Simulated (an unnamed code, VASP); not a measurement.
**Fe in VASP and in the unnamed code**

File INCAR:

```
SYSTEM = Fe
PREC = Accurate ; ENCUT = 520
EDIFF = 1E-6 ; ISMEAR = -1
SIGMA = 0.1 ; LREAL = .False.
LASPH = .True. ; NELM = 60
ALGO = Normal ; ISIF = 2
LWAVE = .False. ; LCHARG = .False.
NBANDS = 10
```

File KPOINTS:

```
Automatic mesh
0
Gamma
  8 8 8
  0 0 0
```

File POSCAR:

```
Fe
1.0
   -1.3498227879      1.3498227879      1.3498227879
    1.3498227879     -1.3498227879      1.3498227879
    1.3498227879      1.3498227879     -1.3498227879
Fe
1
Direct
    0.0000000000      0.0000000000      0.0000000000
```

Input for the unnamed code:

```yaml
crystal:
  lattice:
    - [-1.3498227879, 1.3498227879, 1.3498227879]
    - [1.3498227879, -1.3498227879, 1.3498227879]
    - [1.3498227879, 1.3498227879, -1.3498227879]
  atoms:
    - { symbol: Fe, position: [0.0, 0.0, 0.0] }
hamiltonian:
  xc: lda
  pseudopotentials:
    kind: paw
    paw:
      Fe: "pseudopotentials/Fe.paw"
basis:
  ecutwfc: 420
  fft_grid_basis: typed
kpoints:
  mp_grid: { grid: [8, 8, 8], shift: [0, 0, 0] }
magnetization:
  spin_polarized: false
scf:
  occupations: { method: fermi_dirac, width: 0.1 }
  lower_state_search: "off"
output:
  stress: true
```

Alike in both runs: task single point; functional LDA; k mesh 8 × 8 × 8; occupations fermi-dirac, width 0.1 eV; no spin polarisation.

|  | VASP | unnamed code |
| --- | --- | --- |
| version | VASP 6.6.1 | unnamed code |
| potentials or method | VASP PAW LDA potentials, release 64 (Fe) | plane waves (420 eV) with PAW, scalar-relativistic |
| plane-wave cutoff (eV) | 520 | 420 |
| valence electrons in the cell | 8 | 16 |

The unnamed code gave:

| Item | Value |
| --- | --- |
| pressure (GPa) | -0.3 |

**Question.** Which values does VASP return?

**Answer.** Pressure (GPa): -0.5.

The two sets of potentials don't hold the same shells in valence. The unnamed code warned: «pseudo_functional_mismatch».

Caveats: the k mesh is coarse (spacing up to 0.41 Å⁻¹), so the values aren't converged; the run has no spin polarisation. Spin polarisation is off, so any magnetic state and its effect on volume and gap are missing.

Run times:

|  | VASP | unnamed code |
| --- | --- | --- |
| wall time | not given | 0.31 s |
| run on | 1 core | 2 threads |
| processor | AMD EPYC 7R13 (Zen 3) | Arm Neoverse V2 |
| launch command | `mpirun -np 1 vasp_std > vasp.out` | `dft run input.yaml --threads 2 --pin off --max-ram 5120MiB --backend cpu --events-out ev --progress --plain --runs-dir out` |

Each run was timed once on a shared host, so it is rough. A run may also have computed things that aren't shown. The unnamed code was a development build.
